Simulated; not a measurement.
The calculation used DFT PBE, scalar-relativistic, plane waves, PAW. Settings: cutoff 420 eV, Γ-centred meshes spaced at most about 0.3 Å⁻¹, and about 0.25 Å⁻¹ or finer for metals (2π included), Gaussian smearing. No spin polarisation in the final relaxations.

All energies are static (0 K, no zero-point motion). All come from trial cells, and lower structures may exist.

Question: Order these relaxed structures of AlTlS3 by energy, lowest first, with the energy over the lowest of them.
A. Space group P4mm (No. 99), tetragonal, a = 4.579 Å, c = 6.539 Å. Al is surrounded by 4 S at 2.40 Å; Tl has 1 S at 2.39 Å and 4 S at 2.77 Å; S on a site of symmetry 2mm has 2 Al at 2.40 Å and 2 Tl at 2.77 Å; S on a site of symmetry 4mm is surrounded by 1 Tl at 2.39 Å.
B. Space group P3m1 (No. 156), trigonal, a = 3.714 Å, c = 10.097 Å. Around Al lie 3 S at 2.39 Å and 3 S at 2.65 Å; around Tl lie 3 S at 2.57 Å and 3 S at 2.91 Å; around S on its first site lie 3 Al at 2.65 Å and 3 Tl at 2.91 Å; around S on its second site lie 3 Al at 2.39 Å; 1 more site not described.
C. Space group P6_3/mmc (No. 194), hexagonal, a = 5.347 Å, c = 11.433 Å. Al is surrounded by 6 S at 2.67 Å; around Tl lie 6 S at 3.25 Å; S is surrounded by 4 S at 2.66–2.69 Å, 2 Al at 2.67 Å and 2 Tl at 3.25 Å.
D. Space group R-3m (No. 166), trigonal, a = 6.557 Å, c = 8.705 Å. Al has 6 S at 2.38 Å; around Tl lie 12 S at 3.28–3.46 Å; around S lie 2 Al at 2.38 Å, 4 Tl at 3.28–3.46 Å and 8 S at 3.28–3.46 Å.

Answer: B (0 meV/atom), D (211 meV/atom), A (474 meV/atom), C (670 meV/atom). Forms: B P3m1; D R-3m; A P4mm; C P6_3/mmc. Counting S atoms around Al and Tl (those within 1.25 times the shortest such distance or 1.15 times the sum of covalent radii; a plus sign parts nearer from farther groups; the shortest distance is added where it is long for a bond): B has Al 3+3, Tl 3+3; D has Al 6, Tl 12 from 3.3 Å; A has Al 4, Tl 1+4; C has Al 6 from 2.7 Å, Tl 6 from 3.3 Å.

No dispersion correction is applied, so the spacing and binding between layers, chains or molecules are poorly described (P3m1, P4mm), and this can change margins and order among such cells. Spin–orbit coupling, which can matter for Tl, is left out. Cells relaxed within their symmetry can be saddle points; a later kick test found a lower structure for AlTlS3 P3m1.

Some structure types and database cells were kept out of the candidates from the start, so a known form may be missing.

Run times: 4 of the runs behind this (PBE cell relaxation; inputs of 5 to 10 atoms) took 81 s to 3.1 min of wall time each, on one thread of Arm Neoverse V1. Launch command: `dft run input.yaml --threads 1 --pin off --max-ram 2560MiB --backend cpu --events-out ev --progress --plain --runs-dir out`. The hosts were shared, so the times are rough. The program was a development build.
